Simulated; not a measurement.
**Eigenvalues along a path: RuN (zincblende type)**

```xyz
2
Lattice="0.0000 1.6471 1.6471 1.6471 0.0000 1.6471 1.6471 1.6471 0.0000" Properties=species:S:1:pos:R:3 pbc="T T T"
Ru    0.0000    0.0000    0.0000
N     0.8236    0.8236    0.8236
```

The cell comes from a relaxation on PAW files under the same functional, begun from a prototype that needn't be the stable phase.

Computed with an electronic-structure code; functional LDA, scalar-relativistic. Settings: a Γ-centred 17×17×17 k mesh, Fermi–Dirac smearing of 0.1 eV, no spin polarisation. Methods: LAPW: all electrons, basis error target 1 meV/atom.

This run: volume at 0.4 of the series' base cell.

Path points, in fractions of the reciprocal vectors: Γ (0.000, 0.000, 0.000), X (-0.500, -0.500, 0.000), U (-0.375, -0.375, 0.250), K (-0.375, 0.000, 0.375), L (0.000, 0.000, 0.500), W (-0.500, -0.250, 0.250). The distance column jumps between branches of the path. Levels in eV from the Fermi level; bands 15 to 23, counted from the lowest band of the run. The gap is zero, the pressure 1923 GPa.

```
# k(1/Å) point b15 b16 b17 b18 b19 b20 b21 b22 b23
0.000 Γ -24.05 -20.41 -20.41 -20.41 -6.82 -6.82 -1.06 6.36 6.36
0.238 - -23.75 -20.54 -20.12 -20.12 -7.43 -6.69 -0.70 6.60 6.60
0.477 - -23.07 -20.77 -19.29 -19.29 -8.85 -6.28 0.35 7.26 7.26
0.715 - -22.75 -20.67 -17.99 -17.99 -10.19 -5.64 1.83 8.06 8.06
0.954 - -23.05 -20.44 -16.29 -16.29 -10.56 -4.81 3.29 8.21 8.21
1.192 - -23.50 -20.83 -14.33 -14.33 -9.56 -3.87 4.09 6.79 6.79
1.430 - -23.84 -21.60 -12.28 -12.28 -7.68 -2.96 3.79 4.39 4.39
1.669 - -24.01 -22.28 -10.50 -10.50 -5.75 -2.28 2.19 2.19 2.77
1.907 X -24.05 -22.54 -9.72 -9.72 -4.82 -2.02 1.24 1.24 2.13
1.992 - -24.01 -22.50 -9.79 -9.78 -4.84 -2.14 0.76 1.40 2.72
2.076 - -23.90 -22.35 -9.99 -9.97 -4.94 -2.47 0.17 1.82 3.66
2.160 - -23.74 -22.08 -10.29 -10.27 -5.20 -2.90 -0.16 2.40 4.63
2.244 - -23.56 -21.69 -10.67 -10.64 -5.67 -3.39 -0.19 3.08 5.57
2.329 - -23.37 -21.19 -11.13 -11.00 -6.33 -3.91 0.03 3.80 6.45
2.413 - -23.19 -20.59 -11.65 -11.32 -7.09 -4.44 0.43 4.56 7.20
2.497 - -23.01 -19.94 -12.20 -11.58 -7.89 -4.98 0.92 5.32 7.79
2.582 U -22.83 -19.30 -12.76 -11.74 -8.66 -5.52 1.44 6.08 8.19
3.750 K -22.83 -19.30 -12.76 -11.74 -8.66 -5.52 1.44 6.08 8.19
4.003 - -22.35 -18.01 -14.44 -12.19 -9.60 -7.07 2.57 8.27 8.41
4.255 - -22.06 -17.77 -15.97 -14.01 -8.37 -6.91 1.54 9.01 10.14
4.508 - -22.08 -17.94 -17.28 -15.66 -9.21 -3.64 -0.96 8.65 10.79
4.761 - -22.32 -18.59 -18.36 -16.71 -9.47 -4.71 0.14 7.43 10.64
5.014 - -22.64 -19.49 -19.23 -17.76 -9.11 -6.37 0.92 6.64 9.00
5.267 - -23.10 -20.12 -19.87 -19.09 -8.26 -6.90 0.25 6.30 7.51
5.520 - -23.73 -20.37 -20.27 -20.08 -7.29 -6.88 -0.67 6.30 6.64
5.773 Γ -24.05 -20.41 -20.41 -20.41 -6.82 -6.82 -1.06 6.36 6.36
5.979 - -23.83 -20.33 -20.28 -20.28 -7.00 -7.00 -0.80 6.19 6.81
6.186 - -23.40 -19.92 -19.92 -19.91 -7.39 -7.39 -0.17 5.89 7.97
6.392 - -23.20 -19.44 -19.44 -18.80 -7.69 -7.69 0.34 6.05 9.31
6.599 - -23.32 -18.97 -18.97 -17.00 -7.61 -7.61 0.27 6.98 9.99
6.805 - -23.56 -18.63 -18.63 -14.85 -7.00 -7.00 -0.26 7.58 9.23
7.011 - -23.80 -18.46 -18.46 -12.63 -5.91 -5.91 -0.98 6.43 7.40
7.218 - -23.96 -18.40 -18.40 -10.75 -4.68 -4.68 -1.72 4.96 5.50
7.424 L -24.01 -18.39 -18.39 -9.95 -4.07 -4.07 -2.09 4.37 4.65
7.593 - -23.84 -18.44 -18.21 -10.28 -4.30 -4.02 -2.16 4.52 4.84
7.762 - -23.37 -18.57 -17.69 -11.07 -5.33 -3.86 -1.88 5.22 5.47
7.930 - -22.78 -18.68 -16.90 -11.88 -6.88 -3.66 -1.32 6.15 6.70
8.099 - -22.20 -18.66 -16.19 -12.13 -8.57 -3.51 -0.79 7.20 8.02
8.267 - -21.75 -18.52 -16.05 -11.26 -10.17 -3.47 -0.39 7.92 8.52
8.436 - -21.41 -18.45 -16.03 -11.84 -9.36 -3.65 -0.16 7.17 9.38
8.605 - -21.17 -18.58 -15.56 -13.21 -7.37 -4.21 -0.11 6.19 10.04
8.773 W -21.07 -18.69 -14.96 -14.09 -5.97 -5.03 -0.12 5.77 10.28
8.892 - -21.25 -18.97 -14.71 -13.76 -5.91 -5.03 -0.13 5.62 10.08
9.012 - -21.70 -19.63 -14.07 -12.97 -5.70 -5.03 -0.15 5.17 9.49
9.131 - -22.27 -20.39 -13.19 -12.04 -5.33 -5.03 -0.17 4.50 8.56
9.250 - -22.84 -21.11 -12.22 -11.18 -5.01 -4.74 -0.18 3.68 7.38
9.369 - -23.34 -21.72 -11.27 -10.50 -4.97 -3.93 -0.13 2.82 6.02
9.488 - -23.73 -22.17 -10.47 -10.05 -4.91 -3.02 0.06 2.03 4.57
9.608 - -23.97 -22.45 -9.91 -9.80 -4.85 -2.28 0.57 1.45 3.13
9.727 X -24.05 -22.54 -9.72 -9.72 -4.82 -2.02 1.24 1.24 2.13
```

The run behind this (2 atoms in its input) took 79 s of wall time on one thread of Arm Neoverse V1, with a peak memory of 0.54 GiB. Launch command: `dft run input.yaml --threads 1 --pin off --max-ram 2048MiB --backend cpu --events-out ev --progress --plain --runs-dir out`. The host was shared, and the program was a development build.
